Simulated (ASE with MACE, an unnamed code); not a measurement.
# Which site? W in place of Co in (10-12) twin boundary in hcp Co (54 atoms), part 2 of 4

Aim: make W in place of Co at several sites of (10-12) twin boundary in hcp Co (54 atoms), relax each, and compare their energies.

unnamed code; Kohn-Sham DFT, PBE, PAW (set soft_2), plane waves.

The cell: 54 Co. The cell is under 6 Å thick along two periodic directions.

So far. Step 2 (Single point at the start): The r.m.s. force at the start is 0.037 eV/Å. Step 3 (Relaxation): The relaxation converged after 3 steps, 0.0159 eV below its start, with a largest force component of 0.013 eV/Å.

## 4. Single point at the relaxed geometry

One more single point at the end of the walk gives the fuller output and checks the residual forces.

input.yaml

```yaml
crystal:
  lattice:
    - [6.40635, 0.0, 0.0]
    - [-1.93561, 4.58844, 0.0]
    - [0.0, 0.0, 20.18893]
  atoms:
    - { symbol: Co, position: [0.85829, 0.17914, 0.99911], spin: 1.7 }
    - { symbol: Co, position: [0.53691, 0.26845, 0.05503], spin: 1.7 }
    - { symbol: Co, position: [0.13038, 0.06519, 0.06708], spin: 1.7 }
    - { symbol: Co, position: [0.81167, 0.15584, 0.12128], spin: 1.7 }
    - { symbol: Co, position: [0.38631, 0.44316, 0.14733], spin: 1.7 }
    - { symbol: Co, position: [0.0706, 0.0353, 0.19364], spin: 1.7 }
    [... 42 atom lines left out ...]
    - { symbol: Co, position: [0.33562, 0.91781, 0.72998], spin: 1.7 }
    - { symbol: Co, position: [0.92251, 0.71125, 0.70779], spin: 1.7 }
    - { symbol: Co, position: [0.60302, 0.80151, 0.65652], spin: 1.7 }
    - { symbol: Co, position: [0.18875, 0.59438, 0.63398], spin: 1.7 }
    - { symbol: Co, position: [0.87813, 0.68907, 0.58667], spin: 1.7 }
    - { symbol: Co, position: [0.43456, 0.96728, 0.56081], spin: 1.7 }
magnetization:
  spin_polarized: true
kpoints:
  mp_grid: { grid: [3, 3, 1] }
hamiltonian:
  xc: pbe
scf:
  occupations: { method: fermi_dirac, width: 0.1 }
  lower_state_search: "off"
output:
  forces: true
  stress: true
  populations: true
  dos:
    method: { smearing: { sigma: 0.08 } }
    de: 0.1
    projected:
      site_lists:
        Co: [Co]
        lower_grain: [0, 1, 2, 3, 4, 5, 6, 7, 8, 9, 10, 11, 12, 13, 14, 27, 28, 29, 30, 31, 32, 33, 34, 35, 36, 37, 38, 39, 40, 41]
        upper_grain: [15, 16, 17, 18, 19, 20, 21, 22, 23, 24, 25, 26, 42, 43, 44, 45, 46, 47, 48, 49, 50, 51, 52, 53]
  eigenvalues: true
  write_density: true
  write_potential: true
  volumetric_format: npy
```

Launch:

```bash
> dft run input.yaml --threads 6 --pin off --max-ram 102400MiB --backend cuda --events-out ev --progress --plain --runs-dir out
```

Numbers of over 12 decimals in the logs are rounded to 6 here.

The log of the run:

```text
[...]
GPU FFT provider: cuFFT
GPU libraries: cuBLAS 13.8.2, cuFFT 12.4.0, cuSOLVER 12.3.4
Crystal: 54 atoms, lattice volume = 593.457 Å³
Basis set: ecut = 420 eV, 11653 PW (Γ), exchange–correlation on 90×72×270 points (8 copies of the dense FFT grid, shifted against one another)
Bands: 606, of which v1, the nominal top of the filled ones, is band 459 counted from 1 (458 counted from 0)
Symmetry: 4 space group operations
[...]
k-points: 4 of 9 (time reversal used)
[...]
Starting moments: Σ|m| = 91.8 μB on 54 of 54 sites
[...]
GPU buffer pool allocated for 218700 grid points (all kernels)
[...]
SCF iter   1: F=—  HF=-276807.782396 eV  |F-HF|=—  |Δ(HF+E_count)|=         —  Δρ=6.26e-2 (↑1.80e-2 ↓6.26e-2)  dr2=3.06e1  dr2_m=7.47e0  M=85.870 μB ∫|m|=87.627 μB  β_m=0.30  ethr=3.10e-3  ⟨swp⟩=4.0  Hψ=14306  notcnv=0  defer=283
[...]
SCF iter  29: F=-276810.411528 eV  HF=-276810.411528 eV  |F-HF|=9.16e-8  |Δ(HF+E_count)|=   5.87e-8  Δρ=2.02e-6 (↑7.73e-7 ↓2.02e-6)  dr2=9.59e-8  dr2_m=3.67e-9  M=87.835 μB ∫|m|=96.334 μB  ethr=1.09e-11  ⟨swp⟩=10.9  Hψ=32669  notcnv=0
SCF 1 converged in 29 iterations: F = -276810.411528 eV  dr2 = 9.59e-8
[...]
SCF converged after 29 iterations
Magnetization: 87.8346 μB (502.9173 up, 415.0827 down)
Absolute magnetization: 96.3650 μB (∫|ρ↑−ρ↓|, with the PAW one-centre terms)
[...]
Per-site moments (μB) at R_I (Å): [(1.659559, 1.011404), (1.716669, 0.930481), (1.780723, 0.994910), (1.690188, 1.007821), (1.651569, 0.994513), [...]
Free energy (F): -276810.411528 eV
[...]
Internal energy: -276808.816303 eV  (E = F + TS)
E sigma→0 (E₀):  -276809.613915 eV
Entropy (-TS):   -1.595225 eV (-29.541 meV/atom)
Fermi energy:    18.452090 eV
[...]
--- Forces (eV/Å), atoms counted from 1 ---
  atom   1  Co    -0.01315272    -0.00554840     0.00017494
  atom   2  Co     0.00547421     0.00230927    -0.00203987
  atom   3  Co    -0.00562865    -0.00237441    -0.00571314
  atom   4  Co     0.00181993     0.00076773    -0.00393963
  atom   5  Co     0.00148663     0.00062713    -0.00042151
  atom   6  Co     0.00102675     0.00043313    -0.00378782
  atom   7  Co     0.00213156     0.00089919     0.00120993
  atom   8  Co    -0.00092572    -0.00039051    -0.00201235
  atom   9  Co     0.00038118     0.00016080     0.00150115
  atom  10  Co     0.00309661     0.00130629    -0.00115405
  atom  11  Co    -0.00136729    -0.00057678     0.00016693
  atom  12  Co    -0.00430334    -0.00181534    -0.00124800
  atom  13  Co     0.00276059     0.00116454    -0.00285886
  atom  14  Co     0.00130283     0.00054959    -0.00353851
[...]
atom  53  Co    -0.00199783    -0.00084277     0.00207769
  atom  54  Co    -0.00273929    -0.00115556     0.00396400
  max |Σ_I F_I| component: 2.16e-5 eV/Å
--- Stress (GPa, compression-positive) ---
        0.560250      -0.450321       0.000896
       -0.450321       1.437788       0.000378
        0.000896       0.000378       0.704523
  P = ⅓ Tr σ = 0.9009 GPa (9.009 kbar)
--- Band table (eV; the first three rows and the last of 8) ---
[...]
--- Löwdin populations: 54 sites ---
  site symbol       q [e]    m [muB]
     0     Co     16.8181     1.6527
     1     Co     16.7891     1.7138
     2     Co     16.7678     1.7698
[...]
53     Co     16.7848     1.6873
  spilling = 0.012715 (of n_electrons = 918.000000)
```

Wall time 17 s (1 × NVIDIA H100 80GB HBM3 with 6 threads of AMD EPYC 7R13 (Zen 3), shared host); peak memory 1.6 GiB.

That memory is the host's; the program planned 16.9 GiB on the GPU.

Read from the output:

```yaml
free_energy: -276810.4115 eV
free_energy_per_atom: -5126.1187 eV/atom
scf_cycles: 29
pressure: 0.9009 GPa
r_m_s_force_component: 0.00303 eV/Å
longest_force: 0.01428 eV/Å
fermi_energy: 18.45 eV
levels_partly_filled_by_over_2_per_cent: 147
total_moment: 87.83 μB
absolute_moment: 96.36 μB
spilling_of_the_projection: 0.01272
```

By region:

```
     region  atoms  mean length of the force (eV/Å)
lower grain     30                            0.005
upper grain     24                            0.004
```

Magnetic moments by element and coordination:

```
element  coordination  atoms  mean moment (μB)  spread  least  most
     Co           all     54              1.70  0.0314   1.65  1.78
     Co            10      4              1.72  3.0e-4   1.72  1.72
     Co            11      6              1.74  0.0542   1.67  1.78
     Co            12     42              1.69  0.0157   1.65  1.71
     Co            13      2              1.76       0   1.76  1.76
```

Density of states as counts of states in windows of 1 eV (from the Fermi level), total and the larger projections:

```
from (eV)  to (eV)  total up  total down   Co d  lower grain  upper grain  Co s
      -18      -10       0.0         0.0    0.0          0.0          0.0   0.0
      -10       -9       0.1         0.1    0.0          0.1          0.1   0.2
       -9       -8       1.3         1.3    0.0          1.5          1.2   2.6
       -8       -7       2.2         2.1    0.1          2.4          1.9   4.1
       -7       -6       4.1         3.1    0.6          4.0          3.2   6.5
       -6       -5      12.3         6.7    7.3         10.5          8.3  11.4
       -5       -4      41.2        11.0   41.4         28.6         22.8   9.9
       -4       -3      49.8        28.8   69.7         42.6         34.1   6.8
       -3       -2      72.8        43.2  108.5         62.2         49.9   3.5
       -2       -1      58.1        47.4  100.0         57.4         45.2   2.5
       -1        0      44.9        55.8   95.6         54.4         44.1   2.9
        0        1       7.4        52.7   54.7         32.5         25.6   3.4
        1        2       8.3        38.7   39.6         24.5         20.0   4.8
        2        3       7.1        11.7    8.2          7.9          6.4   6.1
        3        4       3.9         7.7    3.3          3.8          3.0   3.5
        4        5       6.0         5.0    1.8          2.6          2.1   2.9
```

The curve was stored every 0.10 eV, coarse against its broadening of 0.08 eV, so these counts are rough.

The stored curve holds about 486 of the 918 electrons; the rest, give or take the few that broadening carries across the Fermi level, lie in deeper levels below its range.

The levels nearest the highest filled one (over half full), pooled over k-points and spins:

```
level less the highest filled one (eV)  occupation
                               -0.0373       0.594
                               -0.0327       0.583
                                 -0.03       0.577
                               -0.0172       0.545
                               -0.0029        0.51
                                     0       0.502
                                0.0038       0.493
                                0.0057       0.488
                                0.0127       0.471
                                0.0191       0.455
                                0.0237       0.443
                                0.0275       0.434
```

Planar average of the electrostatic potential energy along the normal, with the Fermi level as zero, after a running mean with a triangular window 4 Å wide at its base:

```
height (Å)  potential energy (eV)
       0.0                  -9.16
       0.6                  -9.41
       1.2                 -10.22
       1.6                 -10.59
       2.2                 -10.84
       2.8                 -10.97
       3.4                 -10.81
       4.0                 -11.00
       4.6                 -10.85
       5.1                 -10.77
       5.7                 -10.91
       6.3                 -10.77
       6.9                 -10.99
       7.5                 -10.92
       8.1                 -10.76
       8.5                 -10.88
       9.1                 -10.69
       9.7                 -10.84
      10.3                 -10.91
      10.9                 -10.67
      11.5                 -10.88
      12.0                 -10.79
      12.6                 -10.85
      13.2                 -11.03
      13.8                 -10.78
      14.4                 -10.90
      15.0                 -10.80
      15.4                 -10.80
      16.0                 -11.02
      16.6                 -10.82
      17.2                 -10.94
      17.8                 -10.90
      18.4                 -10.63
      18.8                 -10.35
      19.4                  -9.54
      20.0                  -9.17
```

Spin density in the ca plane at fractional y = 0.065, with atoms of Co within 0.2 Å of it.

Ten even steps from '0' (0.0 e/Å³) to '9' (5.6 e/Å³), each cell a mean:
```
00000000000000000000000000000000000000000000
00000000000000000000000000000000000000000000
01000000000000000000000000000000000000000001
12100000000000000000000000000000000000000012
00000000000000000000000000000000000000000000
00000000000000000000000000000000000000000000
00000000000000000000000000000000000000000000
00000000000000000000000000000000000000000000
00000000000000000011000001100000000000000000
00000000000000000011000001100000000000000000
00000000000000000000000000000000000000000000
00000000000000000000000000000000000000000000
00000000000000110000000000000110000000000000
00000000000001561000013100001651000000000000
00001310000000230000039300000330000000131000
00002830000000000000013100000000000000382000
00000210000000000000000000000000000000121000
```
Columns run along c (16.0 Å, from fractional 0.10 to 0.90 of the cell), rows up along a (6.4 Å). Atoms in or near the plane, at fractional coordinates: Co at (0.19, 0.07), Co at (0.36, 0.19), Co at (0.50, 0.13), Co at (0.80, 0.07), Co at (0.63, 0.19).

Electrostatic potential energy in the ca plane at fractional y = 0.065, with atoms of Co within 0.2 Å of it. With pseudopotentials it is smooth inside the atoms' cores, unlike the true potential.

Ten even steps from '0' (-37 eV) to '9' (20 eV), each cell a mean:
```
99997679986689998789999999878999866899767999
76799999964479985358999998535899744699999976
31379999975579984237998997324899855799999731
10169999998899986458988898546899988999999610
42479999999999998889998999888999999999999742
87899999999999999999999999999999999999999987
99999999999999999988999998899999999999999999
99889999999999999744699964479999999999999889
97447999888999998511489841158999998889997447
85225999756899999511489841159999986579996225
96447998645899999755799975589999985468997446
98779999767898668999999999998668987679999778
89999999999984114899865689984114899999999999
69986468999972002799610169971002799998646899
49961016999983003899400049983003899996101699
69950004999997447999610169997447999994000599
89962026999999999999864689999999999996102699
```
Columns run along c (16.0 Å, from fractional 0.10 to 0.90 of the cell; values clipped at the 3rd and 97th percentile), rows up along a (6.4 Å). Atoms in or near the plane, at fractional coordinates: Co at (0.19, 0.07), Co at (0.36, 0.19), Co at (0.50, 0.13), Co at (0.80, 0.07), Co at (0.63, 0.19).

147 levels are partly filled, by over 2 % (on the run's k-points), as in a metal. The cell holds a total moment of 87.8 μB; no search proves this magnetic order the lowest. Within 0.4 eV of the Fermi level the largest share is Co d (95 % of the projected weight).

## 5. W on a site of Co, site Co16

The site has 10 bonded neighbours (Co10) at 2.44 Å on average, in the upper grain. The change is made in the relaxed cell and the atoms are relaxed again, with spin allowed.

input.yaml

```yaml
crystal:
  lattice:
    - [6.40635, 0.0, 0.0]
    - [-1.93561, 4.58844, 0.0]
    - [0.0, 0.0, 20.18893]
  atoms:
    [... atom lines 1 to 12 left out ...]
    - { symbol: Co, position: [0.43419, 0.4671, 0.43746], spin: 1.7 }
    - { symbol: Co, position: [0.12924, 0.06462, 0.49922], spin: 1.7 }
    - { symbol: Co, position: [0.7146, 0.3573, 0.49906], spin: 1.7 }
    - { symbol: W, position: [0.53649, 0.26825, 0.9433], spin: 1.7 }
    - { symbol: Co, position: [0.13005, 0.06503, 0.93104], spin: 1.7 }
    - { symbol: Co, position: [0.81114, 0.15557, 0.87697], spin: 1.7 }
    - { symbol: Co, position: [0.3861, 0.44305, 0.8509], spin: 1.7 }
    [... atom lines 20 to 54 left out ...]
magnetization:
  spin_polarized: true
kpoints:
  mp_grid: { grid: [3, 3, 1] }
hamiltonian:
  xc: pbe
scf:
  occupations: { method: fermi_dirac, width: 0.1 }
  lower_state_search: "off"
output:
  forces: true
  eigenvalues: true
relax:
  f_tol: 0.05
  max_steps: 90
```

The log of the run:

```text
[...]
GPU FFT provider: cuFFT
GPU libraries: cuBLAS 13.8.2, cuFFT 12.4.0, cuSOLVER 12.3.4
Crystal: 54 atoms, lattice volume = 593.457 Å³
Basis set: ecut = 420 eV, 11653 PW (Γ), exchange–correlation on 90×72×270 points (8 copies of the dense FFT grid, shifted against one another)
Bands: 605, of which v1, the nominal top of the filled ones, is band 458 counted from 1 (457 counted from 0)
Symmetry: 2 space group operations
[...]
k-points: 4 of 9 (time reversal used)
[...]
Starting moments: Σ|m| = 91.8 μB on 54 of 54 sites
[...]
GPU buffer pool allocated for 218700 grid points (all kernels)
[...]
SCF iter   1: F=—  HF=-282106.510460 eV  |F-HF|=—  |Δ(HF+E_count)|=         —  Δρ=2.66e-1 (↑1.66e-1 ↓2.66e-1)  dr2=1.02e4  dr2_m=4.00e1  M=60.676 μB ∫|m|=62.612 μB  β_m=0.30  ethr=3.10e-3  ⟨swp⟩=4.0  Hψ=14286  notcnv=0  defer=360
[...]
SCF iter  11: F=—  HF=-282068.069999 eV  |F-HF|=—  |Δ(HF+E_count)|=   1.43e-1  Δρ=1.82e-2 (↑1.62e-2 ↓1.82e-2)  dr2=6.73e-1  dr2_m=1.51e0  M=80.212 μB ∫|m|=87.475 μB  β_m=0.30  ethr=1.48e-4  ⟨swp⟩=1.4  Hψ=4301  notcnv=0  defer=636
[...]
spin-set hold released at iteration 11 (site moments contracting): the magnetisation degrees of freedom join the quasi-Newton model from the next iteration; the mixer history was flushed
SCF iter  12: F=—  HF=-282068.193216 eV  |F-HF|=—  |Δ(HF+E_count)|=   1.23e-1  Δρ=1.42e-2 (↑1.42e-2 ↓1.41e-2)  dr2=6.92e-1  dr2_m=9.34e-1  M=80.560 μB ∫|m|=88.122 μB  β_m=0.53  ethr=7.35e-5  ⟨swp⟩=2.0  Hψ=5275  notcnv=0  defer=636
[...]
SCF iter  29: F=-282068.344834 eV  HF=-282068.344876 eV  |F-HF|=4.19e-5  |Δ(HF+E_count)|=   1.44e-6  Δρ=6.40e-5 (↑2.48e-5 ↓6.40e-5)  dr2=4.53e-5  dr2_m=4.80e-6  M=81.868 μB ∫|m|=90.874 μB  ethr=6.83e-9  ⟨swp⟩=3.0  Hψ=11847  notcnv=0
SCF 1 converged in 29 iterations: F = -282068.344834 eV  dr2 = 4.53e-5
[...]
relax step   1: F+E_penalty+E_count = -282068.34483413 eV  Δ(F+E_penalty+E_count) = +0.000e0 eV  max|allowed force component| = 1.117e0 eV/Å  Δτ_max = 0.0000 Å  (29 SCF iters, dr2 threshold 6.25e-5 eV, accepted)
[...]
relax step   2: F+E_penalty+E_count = -282068.49452599 eV  Δ(F+E_penalty+E_count) = -1.497e-1 eV  max|allowed force component| = 6.195e-1 eV/Å  Δτ_max = 0.0540 Å  (12 SCF iters, dr2 threshold 7.80e-5 eV, accepted)
[...]
relax step   3: F+E_penalty+E_count = -282068.66875835 eV  Δ(F+E_penalty+E_count) = -1.742e-1 eV  max|allowed force component| = 2.370e-1 eV/Å  Δτ_max = 0.1761 Å  (20 SCF iters, dr2 threshold 2.40e-5 eV, accepted)
[...]
relax step   4: F+E_penalty+E_count = -282068.69896481 eV  Δ(F+E_penalty+E_count) = -3.021e-2 eV  max|allowed force component| = 1.694e-1 eV/Å  Δτ_max = 0.2000 Å  (21 SCF iters, dr2 threshold 8.22e-6 eV, accepted)
[...]
relax step   5: F+E_penalty+E_count = -282068.72788995 eV  Δ(F+E_penalty+E_count) = -2.893e-2 eV  max|allowed force component| = 9.560e-2 eV/Å  Δτ_max = 0.0553 Å  (20 SCF iters, dr2 threshold 4.20e-6 eV, accepted)
[...]
relax step   6: F+E_penalty+E_count = -282068.72894622 eV  Δ(F+E_penalty+E_count) = -1.056e-3 eV  max|allowed force component| = 8.730e-3 eV/Å  Δτ_max = 0.0090 Å  (14 SCF iters, dr2 threshold 2.91e-6 eV, accepted)
[...]
relax step   7: F+E_penalty+E_count = -282068.72894763 eV  Δ(F+E_penalty+E_count) = -1.410e-6 eV  max|allowed force component| = 8.723e-3 eV/Å  Δτ_max = 0.0000 Å  (7 SCF iters, accepted)
SCF converged after 7 iterations
Magnetization: 82.2362 μB (498.6181 up, 416.3819 down)
Absolute magnetization: 91.3563 μB (∫|ρ↑−ρ↓|, with the PAW one-centre terms)
[...]
Per-site moments (μB) at R_I (Å): [(1.496257, 0.989636), (1.031498, 0.947149), (1.778395, 0.994656), (1.676083, 0.966118), (1.633118, 0.966266), [...]
Free energy (F): -282068.728948 eV
[...]
Internal energy: -282067.071244 eV  (E = F + TS)
E sigma→0 (E₀):  -282067.900096 eV
Entropy (-TS):   -1.657704 eV (-30.698 meV/atom)
Fermi energy:    18.746521 eV
[...]
--- Forces (eV/Å), atoms counted from 1 ---
  atom   1  Co     0.00470343    -0.00194532    -0.00237975
  atom   2  Co     0.00581012     0.00245097     0.00214146
  atom   3  Co    -0.00069299    -0.00029234    -0.00530214
  atom   4  Co    -0.00169680     0.00370372     0.00471574
  atom   5  Co    -0.00112040     0.00104494     0.00269130
  atom   6  Co    -0.00128051    -0.00054017    -0.00085399
  atom   7  Co    -0.00054877    -0.00023149    -0.00050206
  atom   8  Co     0.00122957    -0.00046640    -0.00062638
  atom   9  Co     0.00081300     0.00094415    -0.00121875
  atom  10  Co    -0.00089489    -0.00037750     0.00116729
  atom  11  Co    -0.00076002    -0.00032061     0.00118944
  atom  12  Co     0.00136963     0.00077899    -0.00170929
  atom  13  Co     0.00022567    -0.00031765    -0.00041931
  atom  14  Co    -0.00030690    -0.00012946     0.00059847
[...]
atom  53  Co    -0.00078421    -0.00087134    -0.00114438
  atom  54  Co     0.00000990    -0.00001775    -0.00001659
  max |Σ_I F_I| component: 8.67e-5 eV/Å
--- Band table (eV; the first three rows and the last of 8) ---
[...]
--- Relaxed structure (7 steps of the walk, 7 accepted, 0 SCFs on fresh bases) ---
  F+E_penalty+E_count = -282068.72894763 eV   max|allowed force component| = 8.723e-3 eV/Å
  atoms:
    - { symbol: Co, position: [0.858251, 0.179442, 0.999790] }
    - { symbol: Co, position: [0.564276, 0.282138, 0.064366] }
    - { symbol: Co, position: [0.156201, 0.078101, 0.058853] }
    - { symbol: Co, position: [0.830512, 0.156883, 0.122136] }
[...]
- { symbol: Co, position: [0.433794, 0.966788, 0.560540] }
```

Run time: 46 s. Hardware: 1 × NVIDIA H100 80GB HBM3 with 6 threads; peak memory 1.7 GiB.

That memory is the host's; the program planned 16.9 GiB on the GPU.

The program notes that starting moments were not kept.

The relaxation converged after 7 steps, 0.384 eV below its start, with a largest force component of 0.0087 eV/Å.

The surroundings of the W atom, after relaxation, nearest first, numbered as they follow in the input and with coordinates relative to it.

```
atom      x      y      z  distance (Å)  bonds  moment (μB)
 W16   0.00   0.00   0.00          0.00     11        -0.31
 Co2   0.39   0.16   2.26          2.30     10         1.03
Co17  -2.14  -0.90  -0.52          2.38     11         1.17
Co46  -0.14  -1.42  -2.08          2.52     12         1.35
Co19  -1.11   0.89  -2.08          2.52     12         1.35
Co43  -0.69   2.41  -0.23          2.52     10         1.17
Co43   1.24  -2.18  -0.23          2.52     10         1.17
Co28   1.50   1.98   0.95          2.67     12         1.50
 Co1   2.47  -0.31   0.95          2.67     12         1.50
Co45   1.20   1.82  -1.55          2.67     12         1.49
Co18   2.14  -0.41  -1.55          2.67     12         1.49
 Co3  -1.83  -0.77   2.15          2.92     12         1.78
```

The column of bonds counts only the pairs Co-Co within 3.02 Å, Co-W within 3.02 Å; other neighbours, such as metal atoms beside each other in a compound, aren't counted, and periodic images can show an atom twice.

The largest move is 0.32 Å, by W16.

[end of part 2 of 4]

[Logs are printed without paths, hosts, clocks, repeated set-up lines and the standing remarks that a program may print on its own settings, such as how far it seeks lower states.]

[Hosts, paths, dates, database ids (printed as entryN), source tags and the programs' standing remarks are cut or masked in the printed files.]
